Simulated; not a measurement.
# MoIr (Pmma): scan of one input key

Wanted for MoIr (Pmma): a scan of one input key.

Program: an electronic-structure code, driven from Python. Level of theory: DFT PBEsol, plane waves, PAW. These are calculated values, not measurements.

**1. The system**

Symmetry: Pmma, No. 51, orthorhombic system. Conventional cell: a = 4.429 Å, b = 2.752 Å, c = 4.804 Å, α = 90.00°, β = 90.00°, γ = 90.00°. Mo (site symmetry mm2) is surrounded by 8 Ir at 2.73 to 2.77 Å and 4 Mo at 2.73 to 2.75 Å. Ir (site symmetry mm2) is surrounded by 8 Mo at 2.73 to 2.77 Å and 4 Ir at 2.73 to 2.75 Å.

No structure file is read: the coordinates are typed or built in the script.

**2. The script**

Input file run_edit.py:

```python
# -*- coding: utf-8 -*-
import dft as az
import numpy as np


def main():
    vectors = np.array([
        [4.429, 0.0, 0.0],
        [0.0, 2.752, 0.0],
        [0.0, 0.0, 4.804],
    ])
    xtal = (
        az.Lattice.of(vectors)
        .atom("Mo", (0.25, 0.0, 0.167))
        .atom("Mo", (0.75, 0.0, 0.833))
        .atom("Ir", (0.25, 0.5, 0.667))
        .atom("Ir", (0.75, 0.5, 0.333))
    )

    setup = (
        xtal.calculation()
        .occupations(az.OccupationsMethod.FERMI_DIRAC)
        .kpoints(5, 8, 5, center="gamma")
        .functional("PBEsol")
        .pseudopotentials("paw")
        .band_table()
    )
    typed = setup.input()
    rows = []
    for value in [0.0001, 1e-06, 1e-08]:
        edited = typed.set(az.key.scf.convergence.dr2_threshold, value)
        summary = az.Session.from_dict(edited).plan().execute().report
        rows.append((value, summary["free_energy_ev"], summary["n_iterations"], len(summary["eigenvalues_ev"][0]) if "eigenvalues_ev" in summary else 0))
    print("  threshold eV            F eV      iterations    bands listed")
    for row in rows:
        print(f"{str(row[0]):>14s}  {row[1]:14.5f}  {row[2]:14d}  {row[3]:14d}")


if __name__ == "__main__":
    main()
```

**3. What the engine is handed**

The engine receives this input (first run):

```yaml
crystal:
  lattice:
    - [4.429, 0.0, 0.0]
    - [0.0, 2.752, 0.0]
    - [0.0, 0.0, 4.804]
  atoms:
    - { symbol: Mo, position: [0.25, 0.0, 0.167] }
    - { symbol: Mo, position: [0.75, 0.0, 0.833] }
    - { symbol: Ir, position: [0.25, 0.5, 0.667] }
    - { symbol: Ir, position: [0.75, 0.5, 0.333] }
kpoints:
  mp_grid:
    grid: [5, 8, 5]
    shift: [0.0, 0.0, 0.0]
hamiltonian:
  xc: pbesol
  pseudopotentials:
    kind: paw
scf:
  occupations:
    method: fermi_dirac
  convergence:
    dr2_threshold: 0.0001
output:
  eigenvalues: true
```

**4. Launch**

On the command line:

```
$ python run_edit.py
```

Log:

```text
DeckWarning: basis.ecutwfc = 420 eV, auto-derived from the records' recommended cutoffs: set by Mo (normal level)
  threshold eV            F eV      iterations    bands listed
        0.0001    -33394.40541               6              38
         1e-06    -33394.40541               6              38
         1e-08    -33394.40541               7              38
```

(Warnings from the package without file and line, repeats left out.)

Wall time 13 s (1 thread of Arm Neoverse V1, shared host); peak memory 0.44 GiB.

**5. Inputs of later runs**

The engine's inputs for the other runs:

Run 2, against run 1:

```diff
@@ -23 +23 @@
-    dr2_threshold: 0.0001
+    dr2_threshold: 1.0e-06
```

Run 3, against run 1:

```diff
@@ -23 +23 @@
-    dr2_threshold: 0.0001
+    dr2_threshold: 1.0e-08
```

**6. The engine's runs**

The 3 runs, in the order started:

| run | scf.convergence.dr2_threshold | energy from run 3 (meV/atom) | SCF cycles | CPU time (s) |
| --- | --- | --- | --- | --- |
| 1 | 0.0001 | 0.00 | 6 | 4.1 |
| 2 | 1e-06 | 0.00 | 6 | 3.8 |
| 3 | 1e-08 | 0.00 | 7 | 3.8 |

Energies are free energies F = E - TS of the smeared occupations. 

**7. What came out**

```
                              quantity           value
                         runs compared               3
       last run but one, from the last  +0.00 meV/atom
within 5 meV/atom of the last run from          0.0001
```

In words: From scf.convergence.dr2_threshold 0.0001 on, the energy stays within 1 meV/atom of the last run. The mesh is modest for a metal, so energies can be off by several to tens of meV an atom and pressures by half a GPa or more; differences at equal mesh fare better. Spin-orbit coupling, which matters for elements this heavy, is left out.
